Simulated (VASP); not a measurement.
## VASP 6.6.1, PBE single-point calculation, MgTe (strained rocksalt)

INCAR

```
ISMEAR = -1
LWAVE = .FALSE.
NSW = 0
IBRION = -1
NELM = 120
NBANDS = 11
LREAL = .FALSE.
LCHARG = .FALSE.
GGA = PE
ENCUT = 520
SIGMA = 0.02
ISIF = 2
EDIFF = 1E-7
PREC = Accurate
LASPH = .TRUE.
```

KPOINTS

```
KPOINTS created by Atomic Simulation Environment
0
Gamma
8 8 8
0 0 0
```

KPOINTS_OPT

```
special points
7
Reciprocal
0.0000000000 0.0000000000 0.0000000000 1
0.5000000000 0.0000000000 0.5000000000 1
0.6250000000 0.2500000000 0.6250000000 1
0.3750000000 0.3750000000 0.7500000000 1
0.5000000000 0.5000000000 0.5000000000 1
0.5000000000 0.2500000000 0.7500000000 1
0.0000000000 0.5000000000 0.5000000000 1
```

POSCAR

```
Mg Te
 1.0000000000000000
    -0.0297540428000000    2.9456502359000001    2.9456502359000001
     2.9456502359000001   -0.0297540428000000    2.9456502359000001
     2.9456502359000001    2.9456502359000001   -0.0297540428000000
 Mg  Te
   1   1
Cartesian
  0.0000000000000000  0.0000000000000000  0.0000000000000000
  2.9307732145000003  2.9307732145000003  2.9307732145000003
```

VASP ran with the recommended PBE PAW datasets (8 valence electrons in the cell).

Command

```
mpirun -np 1 vasp_std
```

From OUTCAR

```
k-points           NKPTS =     65   k-points in BZ     NKDIM =     65   number of bands    NBANDS=     11

   NELECT =       8.0000    total number of electrons

   dimension x,y,z NGX =    32 NGY =   32 NGZ =   32
   dimension x,y,z NGXF=    64 NGYF=   64 NGZF=   64

  energy-cutoff  :      520.00
  volume of cell :       51.89
      direct lattice vectors                 reciprocal lattice vectors
    -0.029754043  2.945650236  2.945650236    -0.167191374  0.168897408  0.168897408
     2.945650236 -0.029754043  2.945650236     0.168897408 -0.167191374  0.168897408
     2.945650236  2.945650236 -0.029754043     0.168897408  0.168897408 -0.167191374

 k-points in reciprocal lattice and weights: KPOINTS created by Atomic Simulation Env
   0.00000000  0.00000000  0.00000000       0.002
   0.12500000  0.00000000 -0.00000000       0.012
   0.25000000  0.00000000 -0.00000000       0.012
   0.37500000 -0.00000000 -0.00000000       0.012
   0.50000000  0.00000000 -0.00000000       0.006
   0.12500000  0.12500000 -0.00000000       0.012
   0.25000000  0.12500000 -0.00000000       0.023
   0.37500000  0.12500000 -0.00000000       0.023
   ...

 E-fermi :   4.9480

 k-point     1 :       0.0000    0.0000    0.0000
  band No.  band energies     occupation
      1      -6.8035      2.00000
      2       4.6396      2.00000
      3       4.6396      2.00000
      4       4.7871      1.99936
      5       6.9501      0.00000
      6      10.6076      0.00000
      7      10.6076      0.00000
      8      10.8276      0.00000
      9      12.9254      0.00000
     10      12.9254      0.00000
     11      13.0757      0.00000

 k-point     2 :       0.1250    0.0000   -0.0000
  band No.  band energies     occupation
      1      -6.6727      2.00000
      2       3.4347      2.00000
      3       4.5530      2.00000
      4       4.6745      2.00000
      5       7.8363      0.00000
      6      10.4914      0.00000
      7      10.7914      0.00000
      8      10.9439      0.00000
      9      11.6298      0.00000
     10      11.7257      0.00000
     11      12.6857      0.00000

 k-point     3 :       0.2500    0.0000   -0.0000
  band No.  band energies     occupation
      1      -6.3159      2.00000
      2       1.6757      2.00000
      3       4.3687      2.00000
      4       4.4672      2.00000
      5       8.1812      0.00000
      6      10.0494      0.00000
      7      10.1304      0.00000
      8      11.2285      0.00000
      9      12.1812      0.00000
     10      12.3005      0.00000
     11      12.5409      0.00000

 k-point     4 :       0.3750   -0.0000   -0.0000
  band No.  band energies     occupation
      1      -5.8728      2.00000
      2       0.3015      2.00000
      3       4.2115      2.00000
      4       4.2901      2.00000
      5       7.9961      0.00000
      6       9.3540      0.00000
      7       9.4527      0.00000
      8      11.0492      0.00000
      9      13.6415      0.00000
     10      13.9244      0.00000
     11      14.2254      0.00000

 k-point     5 :       0.5000    0.0000   -0.0000
  band No.  band energies     occupation
      1      -5.6485      2.00000
      2      -0.2436      2.00000
      3       4.1527      2.00000
      4       4.2235      2.00000
      5       7.9081      0.00000
      6       9.1129      0.00000
      7       9.2199      0.00000
      8      10.8449      0.00000
      9      15.0111      0.00000
     10      15.6978      0.00000
     11      16.0074      0.00000

 k-point     6 :       0.1250    0.1250   -0.0000
  band No.  band energies     occupation
      1      -6.6279      2.00000
      2       3.5478      2.00000
      3       4.2513      2.00000
      4       4.3601      2.00000
      5       8.2353      0.00000
      6       9.8120      0.00000
      7      10.3347      0.00000
      8      11.3017      0.00000
      9      11.4214      0.00000
     10      13.1361      0.00000
     11      13.4960      0.00000

 k-point     7 :       0.2500    0.1250   -0.0000
  band No.  band energies     occupation
      1      -6.3452      2.00000
      2       2.1880      2.00000
      3       4.0349      2.00000
      4       4.1087      2.00000
      5       8.4736      0.00000
      6       9.5431      0.00000
      7       9.9109      0.00000
      8      11.2991      0.00000
      9      12.2887      0.00000
     10      13.2368      0.00000
     11      13.3788      0.00000

 k-point     8 :       0.3750    0.1250   -0.0000
  band No.  band energies     occupation
      1      -5.9230      2.00000
      2       0.7783      2.00000
      3       3.7637      2.00000
      4       3.9030      2.00000
      5       8.1048      0.00000
      6       9.2342      0.00000
      7      10.4100      0.00000
      8      11.0935      0.00000
      9      12.4285      0.00000
     10      14.4116      0.00000
     11      14.8495      0.00000

 k-point     9 :       0.5000    0.1250   -0.0000
  band No.  band energies     occupation
      1      -5.6050      2.00000
      2      -0.0240      2.00000
      3       3.4321      2.00000
      4       3.9428      2.00000
      5       8.0379      0.00000
      6       9.0443      0.00000
      7       9.7851      0.00000
      8      12.1829      0.00000
      9      12.9543      0.00000
     10      15.4347      0.00000
     11      15.9992      0.00000

 k-point    10 :      -0.3750    0.1250    0.0000
  band No.  band energies     occupation
      1      -5.6830      2.00000
      2       0.1556      2.00000
      3       3.2623      2.00000
      4       4.1724      2.00000
      5       8.3730      0.00000
      6       9.0389      0.00000
      7       9.5491      0.00000
      8      12.2515      0.00000
      9      13.4552      0.00000
     10      13.9018      0.00000
     11      15.3476      0.00000

 k-point    11 :      -0.2500    0.1250   -0.0000
  band No.  band energies     occupation
      1      -6.0754      2.00000
      2       1.1977      2.00000
      3       3.3640      2.00000
      4       4.4883      2.00000
      5       8.8910      0.00000
      6       9.3934      0.00000
      7       9.7381      0.00000
      8      11.2429      0.00000
      9      12.2097      0.00000
     10      13.1546      0.00000
     11      14.7698      0.00000

 k-point    12 :      -0.1250    0.1250    0.0000
  band No.  band energies     occupation
      1      -6.4675      2.00000
      2       2.5350      2.00000
      3       3.8541      2.00000
      4       4.7051      1.99999
      5       8.6884      0.00000
      6      10.2405      0.00000
      7      10.3489      0.00000
      8      10.3968      0.00000
      9      11.2429      0.00000
     10      12.9122      0.00000
     11      13.5771      0.00000

 k-point    13 :       0.2500    0.2500   -0.0000
  band No.  band energies     occupation
      1      -6.1530      2.00000
      2       2.0763      2.00000
      3       3.5300      2.00000
      4       3.6458      2.00000
      5       7.3136      0.00000
      6       8.7050      0.00000
      7      11.2817      0.00000
      8      12.6840      0.00000
      9      12.7360      0.00000
     10      13.7586      0.00000
     11      14.9744      0.00000

 k-point    14 :       0.3750    0.2500   -0.0000
  band No.  band energies     occupation
      1      -5.8075      2.00000
      2       1.2134      2.00000
      3       3.0481      2.00000
      4       3.4153      2.00000
      5       6.8025      0.00000
      6       8.8069      0.00000
      7      11.6505      0.00000
      8      12.1427      0.00000
      9      13.8338      0.00000
     10      15.3501      0.00000
     11      15.6486      0.00000

 k-point    15 :       0.5000    0.2500   -0.0000
  band No.  band energies     occupation
      1      -5.4876      2.00000
      2       0.5234      2.00000
      3       2.3539      2.00000
      4       3.4381      2.00000
      5       6.8871      0.00000
      6       9.9062      0.00000
      7      11.2226      0.00000
      8      11.6108      0.00000
      9      14.1895      0.00000
     10      15.8491      0.00000
     11      16.2757      0.00000

 k-point    16 :      -0.3750    0.2500    0.0000
  band No.  band energies     occupation
      1      -5.4439      2.00000
      2       0.4466      2.00000
      3       1.9399      2.00000
      4       3.7101      2.00000
      5       7.3216      0.00000
      6      10.5212      0.00000
      7      10.7124      0.00000
      8      12.4713      0.00000
      9      13.3376      0.00000
     10      14.1357      0.00000
     11      15.0522      0.00000

 ...

  Total        0.4163524      0.4163524      0.4163524      0.0995354      0.0995354      0.0995354
  in kB       12.8548631     12.8548631     12.8548631      3.0731501      3.0731501      3.0731501
  external PRESSURE =      12.8548631 kB  Pullay stress =       0.0000000 kB

 POSITION                                       TOTAL-FORCE (eV/Angst)
 -----------------------------------------------------------------------------------
      0.00000      0.00000      0.00000         0.000000      0.000000      0.000000
      2.93077      2.93077      2.93077        -0.000000     -0.000000     -0.000000
 -----------------------------------------------------------------------------------
    total drift:                               -0.000000     -0.000000      0.000000

  FREE ENERGIE OF THE ION-ELECTRON SYSTEM (eV)
  ---------------------------------------------------
  free  energy   TOTEN  =        -6.2674286536 eV

  energy  without entropy=       -6.2674281016  energy(sigma->0) =       -6.26742838
```

```
gap between bands v and c : 0.34 eV
least direct gap          : 2.16 eV
pressure                  : 1.3 GPa
```

Band v is the last that the valence electrons fill when counted band by band, and c is the next.

The run took about 30 s on one core of a shared host (Intel Xeon Platinum 8488C) and held 0.21 GiB at most.
